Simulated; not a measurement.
**Elastic constants of HfSeO: input and output**

These are results of DFT PBEsol, scalar-relativistic, plane waves, PAW, not measurements.

It can be run as:
```bash
dft run input.yaml --threads 1 --pin off --backend cpu --events-out ev --progress --plain --runs-dir out  # memory cap (--max-ram) not shown
```

Input (bare energies are in eV):
```yaml
crystal:
  lattice:
    - [3.449281856, 0.0, 0.0]
    - [-1.724640928, 2.9871657121, 0.0]
    - [0.0, 0.0, 5.3008422818]
  atoms:
    - { symbol: Hf, position: [0.0, 0.0, 0.9346552361] }
    - { symbol: Se, position: [0.3333333333, 0.6666666667, 0.2647085687] }
    - { symbol: O, position: [0.6666666667, 0.3333333333, 0.8006361953] }
basis:
  ecutwfc: 420
kpoints:
  mp_grid: { grid: [9, 9, 6] }
hamiltonian:
  xc: pbesol
scf:
  occupations: { method: fixed }
output:
  forces: true
  stress: true
  eigenvalues: true
  polarization: {}
elastic:
  mode: relaxed_ion
  stencil: two_point
```

From the output:
```
--- Elastic constants: 3 strain directions × 2 members + reference (group order 6) ---
  dense FFT box of the reference and of every strained cell: 24×24×36
  strains applied: 11, 33, 23; error gains: componentwise 1.00 (the most a stress slope's error grows in a printed constant), spectral 1.41 (1 for all six strains in a standard setting)
  reference relaxed by the batch: 3 steps; max|allowed force component| 3.95e-4 eV/Å at the deck's positions, 4.23e-6 at the last accepted step, 4.32e-6 by the solve of record
  largest displacement 1.8e-5 Å; the constants are those of the deck's cell at these positions:
  atoms:
    - { symbol: Hf, position: [1.2536511669166202e-35, 2.5073023338332404e-35, 0.9346525775589517] }
    - { symbol: Se, position: [0.3333333333333333, 0.6666666666666666, 0.2647119624242608] }
    - { symbol: O, position: [0.6666666666666666, 0.3333333333333333, 0.8006354601167875] }
  C = ∂σ_k/∂η_j (tension-positive GPa; Voigt order 11 22 33 23 13 12):
       232.382     63.838     22.838     -6.240      0.000      0.000
        63.838    232.382     22.838      6.240      0.000      0.000
        22.914     22.914     22.740     -0.000      0.000      0.000
        -6.254      6.254      0.000      6.923      0.000      0.000
         0.000      0.000      0.000      0.000      6.923     -6.254
         0.000      0.000      0.000      0.000     -6.240     84.272
  reference stress σ⁰ (GPa):      0.000      0.000      0.010     -0.000     -0.000     -0.000
  C* (energy form; C + prestress term) asymmetry max|C*_kj − C*_jk| = 8.576e-2 GPa — a small one proves nothing (zero by symmetry where the batch's group is 432, −43m or m−3m); a large one is finite-difference/SCF noise where every solve ...
  moduli (Voigt/Reuss/Hill, GPa): K = 78.52/22.74/50.63   G = 44.82/11.97/28.39   E = 71.76   ν = 0.264
  mechanically stable: yes (min eigenvalue of sym C = 6.42 GPa)
  e, the proper piezoelectric tensor (elastic.mode: relaxed_ion; C/m²; rows x y z; Voigt order 11 22 33 23 13 12):
       0.00000    0.00000   -0.00000    0.00000    0.17007    0.49577
       0.49577   -0.49577    0.00000    0.17007    0.00000    0.00000
      -0.53977   -0.53977    0.82102   -0.00000    0.00000    0.00000
  ±, each entry's uncertainty from the finite density of the strings (C/m²), an estimate: the size of the correction for it that the entry includes:
       0.00000    0.00000    0.00000    0.00000    0.01040    0.00735
       0.00735    0.00735    0.00000    0.01040    0.00000    0.00000
       0.00146    0.00146    0.00288    0.00000    0.00000    0.00000
  the group's symmetry takes up to 7.3e-5 C/m² out of the measured responses: error of the strings' finite density and of the mesh across them, as far as it breaks the symmetry (raise kpoints.mp_grid and any string_points); the largest step ...
  strain η (Voigt 11):  stress-route row diagonal C_11 = 232.38 GPa, energy-path curvature d²(F+E_count+ΔE)/dδ²/Ω₀ = 232.49 GPa
         δ    σ_11 (GPa) F (eV) n_scf n_hpsi n_pw
    -2.000e-3      -0.4665      -21587.1958146       9   63386   1085   relax 5 steps, max|allowed force component| 7.31e-7 eV/Å
     2.000e-3       0.4631      -21587.1958465       9   65596   1085   relax 5 steps, max|allowed force component| 2.10e-6 eV/Å
  strain η (Voigt 33):  stress-route row diagonal C_33 = 22.74 GPa, energy-path curvature d²(F+E_count+ΔE)/dδ²/Ω₀ = 22.49 GPa
         δ    σ_33 (GPa) F (eV) n_scf n_hpsi n_pw
    -2.000e-3      -0.0358      -21587.1959867       9   27695   1085   relax 5 steps, max|allowed force component| 1.96e-6 eV/Å
     2.000e-3       0.0552      -21587.1959713       8   26654   1085   relax 5 steps, max|allowed force component| 1.04e-6 eV/Å
  strain η (Voigt 23):  stress-route row diagonal C_44 = 6.92 GPa, energy-path curvature d²(F+E_count+ΔE)/dδ²/Ω₀ = 6.99 GPa
         δ    σ_23 (GPa) F (eV) n_scf n_hpsi n_pw
    -2.000e-3      -0.0141      -21587.1959973       9   65657   1085   relax 5 steps, max|allowed force component| 2.04e-5 eV/Å
     2.000e-3       0.0136      -21587.1959982       8   59630   1085   relax 5 steps, max|allowed force component| 1.76e-5 eV/Å
--- Formal polarisation (Berry phase): one branch of a lattice of values; only differences between neighbouring runs are physical ---
  axis mesh electronic ionic p = total spread (rad) least overlap resolved gap  δp at fixed H ≤   (phases in cycles; p mod 2; gap in eV; gap and δp judge the states as solved, not the mesh's step, its ...
  b1    9×9×6           0.66666667     9.33333333    10.00000000      0.260638         0.8359        1.6583           6.8e-6
  b2    9×9×6          -0.66666667    12.66666667    12.00000000      0.260638         0.8359        1.6583           6.8e-6
  b3    9×9×6           0.55565704    33.34017118    33.89582822      0.122096         0.9369        1.6583           4.6e-6
  quantum along a1:   0.12630653 e/Å² =   202.365368 µC/cm²
  quantum along a2:   0.12630653 e/Å² =   202.365368 µC/cm²
  quantum along a3:   0.19410736 e/Å² =   310.994272 µC/cm²
  P = (  0.25261306,   0.65630797,   3.28971481) e/Å² = (  404.730736,  1051.521297,  5270.704207) µC/cm²  (mod the quanta)
```

The cell was built by swapping an element in a database structure (itself possibly hypothetical) and relaxing; it need not be the stable form of this composition. Spin–orbit coupling is left out, which matters for heavy elements.

Time and hardware: the PBEsol elastic-constant run behind this (3 atoms in its input) needed 14 min (wall time) on one thread (processor not recorded). The program was a development build.
